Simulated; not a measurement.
Theory: DFT PBE, scalar-relativistic, plane waves, PAW. Settings: cutoff 420 eV, Γ-centred meshes spaced at most about 0.3 Å⁻¹, and about 0.25 Å⁻¹ or finer for metals (2π included), Gaussian smearing. No spin polarisation.

These are static total energies at zero pressure.

Compare these two cells of InGa3P2, each relaxed at this level.

A.

Space group P4mm (No. 99). a = 4.800 Å, b = 4.800 Å, c = 6.004 Å, α = 90.00°, β = 90.00°, γ = 90.00°
```
atom  site  symmetry       x       y       z
  In    1a       4mm  0.0000  0.0000  0.6651
  Ga    2c      2mm.  0.0000  0.5000  0.9804
  Ga    1a       4mm  0.0000  0.0000  0.2052
   P    1b       4mm  0.5000  0.5000  0.1561
   P    1b       4mm  0.5000  0.5000  0.7781
```

B.

Space group P-3m1 (No. 164). a = 4.644 Å, b = 4.644 Å, c = 6.465 Å, α = 90.00°, β = 90.00°, γ = 120.00°
```json
{"atom": "In", "site": "1a", "symmetry": "-3m.", "x": "0.0000", "y": "0.0000", "z": "0.0000"}
{"atom": "Ga", "site": "1b", "symmetry": "-3m.", "x": "0.0000", "y": "0.0000", "z": "0.5000"}
{"atom": "Ga", "site": "2d", "symmetry": "3m.", "x": "0.6667", "y": "0.3333", "z": "0.3272"}
{"atom": "P", "site": "2d", "symmetry": "3m.", "x": "0.3333", "y": "0.6667", "z": "0.2692"}
```

Problem. Which is lower in energy, and by how much?

Solution. B is lower, by 75 meV/atom. A has space group P4mm (No. 99), 23.1 Å³/atom and no gap on its mesh; B has space group P-3m1 (No. 164), 20.1 Å³/atom and no gap. Counting P atoms around Ga and In (those within 1.25 times the shortest such distance or 1.15 times the sum of covalent radii, 1.27 where that leaves under three; a plus sign parts nearer from farther groups; the shortest distance is added where it exceeds 1.18 times the sum of covalent radii; a slash parts the counts of unlike sites), A has In 4 from 3.5 Å, Ga 4/4+4 from 3.4 Å and B has In 6 from 3.2 Å, Ga 4/6 from 3.1 Å. A holds P–P pairs (shortest 2.27 Å); in B the shortest P–P distance is 4.01 Å. The denser one is the lower, and pressure would at first widen the difference. Even the lower one lies +0.12 eV/atom against the reference forms of the elements (uncorrected), so neither is stable at this level. Both come from invented guesses. The lowest form computed isn't among them: it has space group Fmmm (No. 69), 20.9 Å³/atom and lies 10 meV/atom below the best shown.

Cells relaxed within their symmetry can be saddle points. Some types were kept out of the candidates beforehand, so the set may lack a known form.
